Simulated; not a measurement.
**ThI3 (ReO3 type): response to moved atoms and strain**

Aim: move atoms of ThI3 (ReO3 type) or strain its cell, and read the forces, the stress and the rise in energy. The start comes from a prototype table, not from a measured structure.

Program: an electronic-structure code. Level of theory: DFT PBE, scalar-relativistic, plane waves, PAW. These are calculated values, not measurements.

### 1 Starting point

The structure is cubic, space group Pm-3m (No. 221). Conventional cell: a = 6.177 Å, b = 6.177 Å, c = 6.177 Å, α = 90.00°, β = 90.00°, γ = 90.00°. Th (site symmetry m-3m) has 6 I at 3.09 Å as nearest neighbours. I (site symmetry 4/mmm) has 2 Th at 3.09 Å as nearest neighbours.

As a file:

```cif
data_structure
_symmetry_space_group_name_H-M 'Pm-3m'
_symmetry_Int_Tables_number 221
_cell_length_a 6.1774
_cell_length_b 6.1774
_cell_length_c 6.1774
_cell_angle_alpha 90.000
_cell_angle_beta 90.000
_cell_angle_gamma 90.000
_cell_volume 235.73
loop_
_atom_site_label
_atom_site_type_symbol
_atom_site_symmetry_multiplicity
_atom_site_Wyckoff_symbol
_atom_site_fract_x
_atom_site_fract_y
_atom_site_fract_z
_atom_site_occupancy
Th1 Th 1 a 0.00000 0.00000 0.00000 1
I1 I 3 d 0.50000 0.00000 0.00000 1
```

An earlier run at PBE left this cell at 58.932 Å³/atom and 0.00 GPa (6×6×6 mesh).

The changes: atom 3 (I) moved 0.02 Å along y; atom 2 (I) moved 0.2 Å along z; strain e6 = +0.03, atoms carried along; strain e3 = +0.03, atoms carried along; all atoms moved at random (σ = 0.15 Å), cell strained at random (1 %); all atoms moved at random (σ = 0.15 Å), cell strained at random (1 %).

### 2 Atom 3 (I) moved 0.02 Å along y

File input.yaml:

```yaml
crystal:
  lattice:
    - [6.1773768192, 0.0, 0.0]
    - [0.0, 6.1773768192, 0.0]
    - [0.0, 0.0, 6.1773768192]
  atoms:
    - { symbol: Th, position: [0.0, 0.0, 0.0] }
    - { symbol: I, position: [0.5, 0.0, 0.0] }
    - { symbol: I, position: [0.0, 0.0032376202, 0.5] }
    - { symbol: I, position: [0.0, 0.5, 0.0] }
basis:
  ecutwfc: 420
  ecutrho_ratio: 4
kpoints:
  mp_grid: { grid: [6, 6, 6] }
hamiltonian:
  xc: pbe
scf:
  occupations: { method: gaussian, width: 0.05 }
output:
  forces: true
  stress: true
  eigenvalues: true
  write_density: true
  write_potential: true
  elf: true
  volumetric_format: npy
```

Run with:

```
dft run input.yaml --threads 2 --pin off --max-ram 3072MiB --backend cpu --events-out ev --progress --plain --runs-dir out
```

What it wrote, cut to the lines that bear on the results:

```text
Warning: RAYON_NUM_THREADS=2 ignored (pool sized by the plan → 2); use --threads N
[...]
Pseudopotentials: kind: paw
Pseudopotential: Th, paw, valence charge 12, recommended cutoff 420 eV (normal), Th.paw
Pseudopotential: I, paw, valence charge 17, recommended cutoff 420 eV (normal), I.paw
Functional definition: PBE
[...]
Crystal: 4 atoms, lattice volume = 235.729 Å³
Basis set: ecut = 420 eV, 4625 PW (Γ), exchange–correlation on 90×90×90 points (8 copies of the dense FFT grid, shifted against one another)
Bands: 38, of which v1, the nominal top of the filled ones, is band 32 counted from 1 (31 counted from 0)
Symmetry: 4 space group operations
Space group: Pmm2 (ITA 25), of the structure as read, at distance tolerance 6.2e-5 Å
k-points: 64 of 216 (time reversal used)
[...]
SCF iter   1: F=—  HF=-35776.291911 eV  |F-HF|=—  |Δ(HF+E_count)|=         —  Δρ=5.53e-3  dr2=9.18e-2  ethr=1.77e-3  ⟨swp⟩=6.4  Hψ=10160  notcnv=0
[...]
SCF iter   8: F=-35776.268291 eV  HF=-35776.268291 eV  |F-HF|=2.12e-8  |Δ(HF+E_count)|=   9.85e-9  Δρ=3.69e-6  dr2=2.92e-8  ethr=1.59e-10  ⟨swp⟩=16.2  Hψ=20907  notcnv=0
[...]
WARN: The output density's exchange-correlation potential varies sharply where the density is thin. Do not read a vacuum level from v_tot or v_xc, or from such a field of the output density. On a cell that repeats whose density bears no net charge and no dipole along the vacuum's axis use [...]
SCF converged after 8 iterations
Free energy (F): -35776.268291 eV
[...]
E sigma→0 (E₀):  -35776.264779 eV
Entropy (-TS):   -0.007024 eV (-1.756 meV/atom)
Fermi energy:    4.964055 eV
[...]
--- Forces (eV/Å), atoms counted from 1 ---
  atom   1  Th     0.00000000     0.00443167     0.00000000
  atom   2  I      0.00000000    -0.00090803     0.00000000
  atom   3  I      0.00000000    -0.01471421     0.00000000
  atom   4  I      0.00000000     0.01101171     0.00000000
[...]
--- Stress (GPa, compression-positive) ---
       -0.000238       0.000000       0.000000
        0.000000       0.000004       0.000000
        0.000000       0.000000      -0.000475
  P = ⅓ Tr σ = -0.0002 GPa (-0.002 kbar)
--- Band table (eV; the first three rows and the last of 64) ---
[...]
```

Wall time 33 s (2 threads of Arm Neoverse V2, shared host); peak memory 0.71 GiB.

In short: volume 58.932 Å³/atom, pressure 0.00 GPa, a metal on this mesh.

Density in a lattice plane of the grid's cell (edges 6.18 and 6.18 Å, at 0.000 of the third edge), which holds Th and I.

Ten even steps from ' ' (0.00 e/Å³) to '@' (18.53 e/Å³):
```
                    ::++##++::                  
                      ......                    
                                                
                                                
                                                
                                                
                                                
::..                                          ..
##++::                                      ::++
@@##--                                      --##
##++::                                      ::++
::..                                          ..
                                                
                                                
                                                
                                                
                                                
                      ......                    
                    ::++##++::                  
                    --%%@@%%--                  
```
Columns run along the first of these edges and rows up along the second, over one cell in 24 and 20 even steps from the bottom left corner. Atoms in the plane (fractional): Th at (0.00, 0.00), I at (0.50, 0.00), I at (0.00, 0.50).

ELF in the same plane.

Ten even steps from '0' (0.00) to '9' (0.81):
```
137973378753235787337973
799952378876567887325999
887521268888788886212578
443211136899999863111234
333321113578887531112333
777763100135553100136777
778887410001110001478887
567898730000000003789876
125789852000000025898752
724789862000000026898742
125789852000000025898752
567898730000000003789876
778887410001110001478887
777763100135553100136777
333321113578887531112333
443211136899999863111234
887521268888788886212578
799952378876567887325999
137973378753235787337973
005973377642724677337950
```
Columns run along the first of these edges and rows up along the second, over one cell in 24 and 20 even steps from the bottom left corner. Atoms in the plane (fractional): Th at (0.00, 0.00), I at (0.50, 0.00), I at (0.00, 0.50).

Both are smooth fields of the valence electrons: close to the nuclei they are not physical.

Outside the cores ELF peaks at 0.78 beside I, off the lines to its neighbours, 1.4 Å from I.

### 3 Atom 2 (I) moved 0.2 Å along z

File input.yaml:

```yaml
crystal:
  lattice:
    - [6.1773768192, 0.0, 0.0]
    - [0.0, 6.1773768192, 0.0]
    - [0.0, 0.0, 6.1773768192]
  atoms:
    - { symbol: Th, position: [0.0, 0.0, 0.0] }
    - { symbol: I, position: [0.5, 0.0, 0.032376202] }
    - { symbol: I, position: [0.0, 0.0, 0.5] }
    - { symbol: I, position: [0.0, 0.5, 0.0] }
basis:
  ecutwfc: 420
  ecutrho_ratio: 4
kpoints:
  mp_grid: { grid: [6, 6, 6] }
hamiltonian:
  xc: pbe
scf:
  occupations: { method: gaussian, width: 0.05 }
output:
  forces: true
  stress: true
  eigenvalues: true
```

Run with:

```
dft run input.yaml --threads 2 --pin off --max-ram 3072MiB --backend cpu --events-out ev --progress --plain --runs-dir out
```

What it wrote, cut to the lines that bear on the results:

```text
Warning: RAYON_NUM_THREADS=2 ignored (pool sized by the plan → 2); use --threads N
[...]
[... 4 set-up lines as earlier in the session ...]
[...]
Crystal: 4 atoms, lattice volume = 235.729 Å³
Basis set: ecut = 420 eV, 4625 PW (Γ), exchange–correlation on 90×90×90 points (8 copies of the dense FFT grid, shifted against one another)
Bands: 38, of which v1, the nominal top of the filled ones, is band 32 counted from 1 (31 counted from 0)
[... 2 set-up lines as earlier in the session ...]
k-points: 64 of 216 (time reversal used)
[...]
SCF iter   1: F=—  HF=-35776.277317 eV  |F-HF|=—  |Δ(HF+E_count)|=         —  Δρ=5.53e-3  dr2=9.25e-2  ethr=1.77e-3  ⟨swp⟩=6.5  Hψ=10183  notcnv=0
[...]
SCF iter   8: F=-35776.253816 eV  HF=-35776.253816 eV  |F-HF|=1.25e-8  |Δ(HF+E_count)|=   7.39e-8  Δρ=4.45e-6  dr2=5.40e-8  ethr=1.59e-10  ⟨swp⟩=9.6  Hψ=11976  notcnv=0
[...]
SCF converged after 8 iterations
Free energy (F): -35776.253816 eV
[...]
E sigma→0 (E₀):  -35776.250423 eV
Entropy (-TS):   -0.006786 eV (-1.697 meV/atom)
Fermi energy:    4.969917 eV
[...]
--- Forces (eV/Å), atoms counted from 1 ---
  atom   1  Th     0.00000000     0.00000000     0.04477958
  atom   2  I      0.00000000     0.00000000    -0.14632266
  atom   3  I      0.00000000     0.00000000     0.11060976
  atom   4  I      0.00000000     0.00000000    -0.00915971
[...]
--- Stress (GPa, compression-positive) ---
       -0.039185       0.000000       0.000000
        0.000000      -0.015635       0.000000
        0.000000       0.000000       0.008749
  P = ⅓ Tr σ = -0.0154 GPa (-0.154 kbar)
--- Band table (eV; the first three rows and the last of 64) ---
[...]
```

It took 25 s on 2 threads of Arm Neoverse V2, shared host; peak memory 0.71 GiB.

This gives: volume 58.932 Å³/atom, pressure -0.02 GPa, a metal on this mesh.

Forces on the atoms, as numbers:

```tsv
atom	x (eV/Å)	y (eV/Å)	z (eV/Å)
Th1	0.000	0.000	0.045
I2	0.000	0.000	-0.146
I3	0.000	0.000	0.111
I4	0.000	0.000	-0.009
```

### 4 Strain e6 = +0.03, atoms carried along

input.yaml, as its differences from that of step 3:

```diff
@@ -2,4 +2,4 @@
   lattice:
-    - [6.1773768192, 0.0, 0.0]
-    - [0.0, 6.1773768192, 0.0]
+    - [6.1773768192, 0.0926606523, 0.0]
+    - [0.0926606523, 6.1773768192, 0.0]
     - [0.0, 0.0, 6.1773768192]
@@ -7,3 +7,3 @@
     - { symbol: Th, position: [0.0, 0.0, 0.0] }
-    - { symbol: I, position: [0.5, 0.0, 0.032376202] }
+    - { symbol: I, position: [0.5, 0.0, 0.0] }
     - { symbol: I, position: [0.0, 0.0, 0.5] }
```

Run with:

```
dft run input.yaml --threads 2 --pin off --max-ram 3072MiB --backend cpu --events-out ev --progress --plain --runs-dir out
```

What it wrote, cut to the lines that bear on the results:

```text
Warning: RAYON_NUM_THREADS=2 ignored (pool sized by the plan → 2); use --threads N
[...]
[... 4 set-up lines as earlier in the session ...]
[...]
Crystal: 4 atoms, lattice volume = 235.676 Å³
Basis set: ecut = 420 eV, 4613 PW (Γ), exchange–correlation on 90×90×90 points (8 copies of the dense FFT grid, shifted against one another)
Bands: 38, of which v1, the nominal top of the filled ones, is band 32 counted from 1 (31 counted from 0)
Symmetry: 8 space group operations
Space group: Cmmm (ITA 65), of the structure as read, at distance tolerance 6.2e-5 Å
k-points: 52 of 216
[...]
SCF iter   1: F=—  HF=-35776.289631 eV  |F-HF|=—  |Δ(HF+E_count)|=         —  Δρ=5.53e-3  dr2=9.19e-2  ethr=1.77e-3  ⟨swp⟩=6.5  Hψ=8269  notcnv=0
[...]
SCF iter   8: F=-35776.265985 eV  HF=-35776.265985 eV  |F-HF|=1.69e-9  |Δ(HF+E_count)|=   1.45e-8  Δρ=1.68e-6  dr2=6.43e-9  ethr=1.59e-10  ⟨swp⟩=11.1  Hψ=9234  notcnv=0
[...]
SCF converged after 8 iterations
Free energy (F): -35776.265985 eV
[...]
E sigma→0 (E₀):  -35776.262509 eV
Entropy (-TS):   -0.006952 eV (-1.738 meV/atom)
Fermi energy:    4.965517 eV
[...]
--- Forces (eV/Å), atoms counted from 1 ---
  atom   1  Th     0.00000000    -0.00000000     0.00000000
  atom   2  I      0.00000000    -0.00000000    -0.00000000
  atom   3  I      0.00000000     0.00000000     0.00000000
  atom   4  I     -0.00000000     0.00000000     0.00000000
[...]
--- Stress (GPa, compression-positive) ---
       -0.003419      -0.111206       0.000000
       -0.111206      -0.003419       0.000000
        0.000000       0.000000       0.000450
  P = ⅓ Tr σ = -0.0021 GPa (-0.021 kbar)
--- Band table (eV; the first three rows and the last of 52) ---
[...]
```

Wall time 12 s (2 threads of Arm Neoverse V2, shared host); peak memory 0.69 GiB.

This gives: volume 58.919 Å³/atom, pressure 0.00 GPa, no gap.

### 5 Strain e3 = +0.03, atoms carried along

input.yaml, as its differences from that of step 4:

```diff
@@ -2,5 +2,5 @@
   lattice:
-    - [6.1773768192, 0.0926606523, 0.0]
-    - [0.0926606523, 6.1773768192, 0.0]
-    - [0.0, 0.0, 6.1773768192]
+    - [6.1773768192, 0.0, 0.0]
+    - [0.0, 6.1773768192, 0.0]
+    - [0.0, 0.0, 6.3626981238]
   atoms:
```

Run with:

```
dft run input.yaml --threads 2 --pin off --max-ram 3072MiB --backend cpu --events-out ev --progress --plain --runs-dir out
```

What it wrote, cut to the lines that bear on the results:

```text
Warning: RAYON_NUM_THREADS=2 ignored (pool sized by the plan → 2); use --threads N
[...]
[... 4 set-up lines as earlier in the session ...]
[...]
Crystal: 4 atoms, lattice volume = 242.800 Å³
Basis set: ecut = 420 eV, 4753 PW (Γ), exchange–correlation on 90×90×90 points (8 copies of the dense FFT grid, shifted against one another)
Bands: 38, of which v1, the nominal top of the filled ones, is band 32 counted from 1 (31 counted from 0)
Symmetry: 16 space group operations
Space group: P4/mmm (ITA 123), of the structure as read, at distance tolerance 6.2e-5 Å
k-points: 40 of 216
[...]
SCF iter   1: F=—  HF=-35776.257713 eV  |F-HF|=—  |Δ(HF+E_count)|=         —  Δρ=5.90e-3  dr2=1.09e-1  ethr=1.77e-3  ⟨swp⟩=6.6  Hψ=6339  notcnv=0
[...]
SCF iter   8: F=-35776.230302 eV  HF=-35776.230302 eV  |F-HF|=1.09e-8  |Δ(HF+E_count)|=   1.68e-7  Δρ=3.28e-6  dr2=2.25e-8  ethr=1.59e-10  ⟨swp⟩=9.2  Hψ=7293  notcnv=0
[...]
SCF converged after 8 iterations
Free energy (F): -35776.230302 eV
[...]
E sigma→0 (E₀):  -35776.226994 eV
Entropy (-TS):   -0.006617 eV (-1.654 meV/atom)
Fermi energy:    4.688845 eV
[...]
--- Forces (eV/Å), atoms counted from 1 ---
  atom   1  Th     0.00000000     0.00000000     0.00000000
  atom   2  I      0.00000000     0.00000000     0.00000000
  atom   3  I     -0.00000000    -0.00000000     0.00000000
  atom   4  I      0.00000000     0.00000000     0.00000000
[...]
--- Stress (GPa, compression-positive) ---
       -0.155162       0.000000       0.000000
        0.000000      -0.155162       0.000000
        0.000000       0.000000      -1.627042
  P = ⅓ Tr σ = -0.6458 GPa (-6.458 kbar)
--- Band table (eV; the first three rows and the last of 40) ---
[...]
```

It took 9.7 s on 2 threads of Arm Neoverse V2, shared host; peak memory 0.65 GiB.

This gives: volume 60.700 Å³/atom, pressure -0.65 GPa, metallic.

### 6 All atoms moved at random (σ = 0.15 Å), cell strained at random (1 %)

File input.yaml:

```yaml
crystal:
  lattice:
    - [6.0774094338, 0.0233920598, 0.0481987667]
    - [0.0233920598, 6.2292685029, 0.0014280097]
    - [0.0481987667, 0.0014280097, 6.1019049846]
  atoms:
    - { symbol: Th, position: [-0.0243152447, 0.0014213703, -0.0244381542] }
    - { symbol: I, position: [0.5100884119, -0.0064696991, 0.0185319027] }
    - { symbol: I, position: [-0.0224960633, 0.0142729544, 0.5029834945] }
    - { symbol: I, position: [0.0367228961, 0.4907753745, 0.002922757] }
basis:
  ecutwfc: 420
  ecutrho_ratio: 4
kpoints:
  mp_grid: { grid: [6, 6, 6] }
hamiltonian:
  xc: pbe
scf:
  occupations: { method: gaussian, width: 0.05 }
output:
  forces: true
  stress: true
  eigenvalues: true
```

Run with:

```
dft run input.yaml --threads 2 --pin off --max-ram 3072MiB --backend cpu --events-out ev --progress --plain --runs-dir out
```

What it wrote, cut to the lines that bear on the results:

```text
Warning: RAYON_NUM_THREADS=2 ignored (pool sized by the plan → 2); use --threads N
[...]
[... 4 set-up lines as earlier in the session ...]
[...]
Crystal: 4 atoms, lattice volume = 230.987 Å³
Basis set: ecut = 420 eV, 4517 PW (Γ), exchange–correlation on 90×90×90 points (8 copies of the dense FFT grid, shifted against one another)
Bands: 38, of which v1, the nominal top of the filled ones, is band 32 counted from 1 (31 counted from 0)
Symmetry: 1 space group operations
Space group: P1 (ITA 1), of the structure as read, at distance tolerance 6.1e-5 Å
k-points: 112 of 216 (time reversal used)
[...]
SCF iter   1: F=—  HF=-35775.922194 eV  |F-HF|=—  |Δ(HF+E_count)|=         —  Δρ=4.83e-3  dr2=6.27e-2  ethr=1.77e-3  ⟨swp⟩=6.6  Hψ=17893  notcnv=0
[...]
SCF iter   9: F=-35775.908091 eV  HF=-35775.908091 eV  |F-HF|=2.89e-9  |Δ(HF+E_count)|=   2.68e-9  Δρ=1.93e-6  dr2=1.17e-8  ethr=1.59e-10  ⟨swp⟩=11.9  Hψ=18982  notcnv=0
[...]
SCF converged after 9 iterations
Free energy (F): -35775.908091 eV
[...]
E sigma→0 (E₀):  -35775.904766 eV
Entropy (-TS):   -0.006650 eV (-1.662 meV/atom)
Fermi energy:    5.286626 eV
[...]
--- Forces (eV/Å), atoms counted from 1 ---
  atom   1  Th     1.85693353    -0.26231075     1.33691262
  atom   2  I     -1.77707924    -0.03728846    -0.02754916
  atom   3  I      0.07467183    -0.06360485    -1.25193800
  atom   4  I     -0.15456758     0.36319676    -0.05746554
[...]
--- Stress (GPa, compression-positive) ---
        2.757898       0.115363      -0.272477
        0.115363      -0.442932      -0.042703
       -0.272477      -0.042703       1.991096
  P = ⅓ Tr σ = 1.4354 GPa (14.354 kbar)
--- Band table (eV; the first three rows and the last of 112) ---
[...]
```

It took 43 s on 2 threads of Arm Neoverse V2, shared host; peak memory 0.92 GiB.

This gives: volume 57.747 Å³/atom, pressure 1.44 GPa, no gap.

Forces on the atoms, as numbers:

```tsv
atom	x (eV/Å)	y (eV/Å)	z (eV/Å)
Th1	1.857	-0.262	1.337
I2	-1.777	-0.037	-0.028
I3	0.075	-0.064	-1.252
I4	-0.155	0.363	-0.057
```

### 7 All atoms moved at random (σ = 0.15 Å), cell strained at random (1 %)

File input.yaml:

```yaml
crystal:
  lattice:
    - [6.1674595602, 0.0161229363, 0.0311462253]
    - [0.0161229363, 6.1991763218, 0.0015635144]
    - [0.0311462253, 0.0015635144, 6.0672713004]
  atoms:
    - { symbol: Th, position: [0.0284909849, -0.0064044766, 0.0108076119] }
    - { symbol: I, position: [0.4840915784, -0.0463161011, -0.0339543389] }
    - { symbol: I, position: [-0.0008652745, 0.0128124076, 0.5096358942] }
    - { symbol: I, position: [-0.0117172888, 0.5399081701, 0.0135108328] }
basis:
  ecutwfc: 420
  ecutrho_ratio: 4
kpoints:
  mp_grid: { grid: [6, 6, 6] }
hamiltonian:
  xc: pbe
scf:
  occupations: { method: gaussian, width: 0.05 }
output:
  forces: true
  stress: true
  eigenvalues: true
```

Run with:

```
dft run input.yaml --threads 2 --pin off --max-ram 3072MiB --backend cpu --events-out ev --progress --plain --runs-dir out
```

What it wrote, cut to the lines that bear on the results:

```text
Warning: RAYON_NUM_THREADS=2 ignored (pool sized by the plan → 2); use --threads N
[...]
[... 4 set-up lines as earlier in the session ...]
[...]
Crystal: 4 atoms, lattice volume = 231.963 Å³
Basis set: ecut = 420 eV, 4551 PW (Γ), exchange–correlation on 90×90×90 points (8 copies of the dense FFT grid, shifted against one another)
Bands: 38, of which v1, the nominal top of the filled ones, is band 32 counted from 1 (31 counted from 0)
[... 2 set-up lines as earlier in the session ...]
k-points: 112 of 216 (time reversal used)
[...]
SCF iter   1: F=—  HF=-35775.677300 eV  |F-HF|=—  |Δ(HF+E_count)|=         —  Δρ=4.70e-3  dr2=5.76e-2  ethr=1.77e-3  ⟨swp⟩=6.6  Hψ=17914  notcnv=0
[...]
SCF iter   8: F=-35775.665424 eV  HF=-35775.665424 eV  |F-HF|=7.04e-9  |Δ(HF+E_count)|=   9.61e-8  Δρ=3.56e-6  dr2=4.38e-8  ethr=1.59e-10  ⟨swp⟩=11.9  Hψ=19540  notcnv=0
[...]
SCF converged after 8 iterations
Free energy (F): -35775.665424 eV
[...]
E sigma→0 (E₀):  -35775.661766 eV
Entropy (-TS):   -0.007315 eV (-1.829 meV/atom)
Fermi energy:    5.325894 eV
[...]
--- Forces (eV/Å), atoms counted from 1 ---
  atom   1  Th    -1.83145622     2.00382825    -0.03588397
  atom   2  I      1.92380748     0.17235426     0.07370384
  atom   3  I     -0.01726552     0.09005071    -0.05141133
  atom   4  I     -0.07512727    -2.26616389     0.01357615
[...]
--- Stress (GPa, compression-positive) ---
        2.785771       0.001350      -0.307665
        0.001350       2.457041      -0.080322
       -0.307665      -0.080322       1.243621
  P = ⅓ Tr σ = 2.1621 GPa (21.621 kbar)
--- Band table (eV; the first three rows and the last of 112) ---
[...]
```

It took 41 s on 2 threads of Arm Neoverse V2, shared host; peak memory 0.92 GiB.

Read off: volume 57.991 Å³/atom, pressure 2.16 GPa, no gap.

Forces on the atoms, as numbers:

```tsv
atom	x (eV/Å)	y (eV/Å)	z (eV/Å)
Th1	-1.831	2.004	-0.036
I2	1.924	0.172	0.074
I3	-0.017	0.090	-0.051
I4	-0.075	-2.266	0.014
```

### 8 The distortions side by side

| change | change of free energy (meV/atom) | largest force (eV/Å) | largest change of stress (GPa) |
| --- | --- | --- | --- |
| atom 3 (I) moved 0.02 Å along y | 0.04 | 0.015 | 0.00 |
| atom 2 (I) moved 0.2 Å along z | 3.66 | 0.146 | 0.04 |
| strain e6 = +0.03, atoms carried along | 0.61 | 0.000 | 0.11 |
| strain e3 = +0.03, atoms carried along | 9.53 | 0.000 | 1.63 |
| all atoms moved at random (σ = 0.15 Å), cell strained at random (1 %) | 90.09 | 2.303 | 2.76 |
| all atoms moved at random (σ = 0.15 Å), cell strained at random (1 %) | 150.75 | 2.715 | 2.79 |

Moving atom 3 by 0.02 Å meets a restoring force of 0.015 eV/Å along the move, a force constant of about 0.7 eV/Å². Moving atom 2 by 0.20 Å meets a restoring force of 0.146 eV/Å along the move, a force constant of about 0.7 eV/Å². The strain e6 = +0.03 changes that stress component by -0.11 GPa (compression positive), a ratio of 4 GPa; that is a secant over a finite strain with the atoms carried along, not the elastic constant. The strain e3 = +0.03 changes that stress component by -1.63 GPa (compression positive), a ratio of 54 GPa; that is a secant over a finite strain with the atoms carried along, not the elastic constant. No change lowers the energy by more than 0.5 meV/atom; other distortions weren't tried. Spin–orbit coupling is left out, though the cell holds Th; in elements this heavy it can shift levels and gaps by tenths of an eV. Spin polarisation wasn't allowed in this run.
